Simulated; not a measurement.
Computed with an electronic-structure code, DFT PBE, scalar-relativistic, plane waves, PAW. All cells share a 420 eV cutoff and Γ-centred k meshes spaced at most about 0.3 Å⁻¹ (about 0.25 or finer for metals, 2π included). No spin polarisation.

All energies are static (0 K, no zero-point motion).

Question: Order these relaxed structures of Ta2AlN3 by energy, lowest first, with the energy over the lowest of them.
A. Space group P-3m1 (No. 164), trigonal, a = 2.941 Å, c = 8.052 Å. Around Ta lie 6 N at 2.20–2.26 Å, 6 Ta at 2.94 Å and 3 Al at 3.13 Å; around Al lie 6 N at 2.04 Å, 6 Al at 2.94 Å and 6 Ta at 3.13 Å; N on a site of symmetry -3m has 6 Ta at 2.20 Å; N on a site of symmetry 3m has 3 Al at 2.04 Å and 3 Ta at 2.26 Å.
B. Space group P-62m (No. 189), hexagonal, a = 5.065 Å, c = 2.840 Å. Ta is surrounded by 6 N at 2.20 Å, 5 Ta at 2.84–2.92 Å and 3 Al at 2.92 Å; Al has 6 N at 2.22 Å, 2 Al at 2.84 Å and 6 Ta at 2.92 Å; around N lie 4 Ta at 2.20 Å and 2 Al at 2.22 Å.
C. Space group P6/mmm (No. 191), hexagonal, a = 5.460 Å, c = 2.839 Å. Ta has 6 N at 2.12 Å and 2 Ta at 2.84 Å; around Al lie 6 N at 2.73 Å and 2 Al at 2.84 Å; around N lie 4 Ta at 2.12 Å, 2 Al at 2.73 Å and 6 N at 2.73–2.84 Å.

Answer: A (0 meV/atom), B (139 meV/atom), C (277 meV/atom). Counting N atoms around Al and Ta (those within 1.25 times the shortest such distance or 1.15 times the sum of covalent radii; the shortest distance is added where it is long for a bond): A has Ta 6, Al 6; B has Ta 6, Al 6; C has Ta 6, Al 6 from 2.7 Å. All come from invented guesses. Shaken at random and relaxed again, A falls into a cell with Ta and Al ordered on rock salt sites, space group P2_1/m (No. 11), 19 meV/atom lower, so it is a saddle point or a shallow minimum. The lowest form computed isn't among them: it has Ta and Al ordered on tungsten carbide sites, space group P-6m2 (No. 187), 10.4 Å³/atom and lies 21 meV/atom below the best shown.

These runs have no spin–orbit coupling, which can matter for Ta. Cells without such a test can be saddle points. Some structure types and database cells were kept out of the candidates from the start, so a known form may be missing.
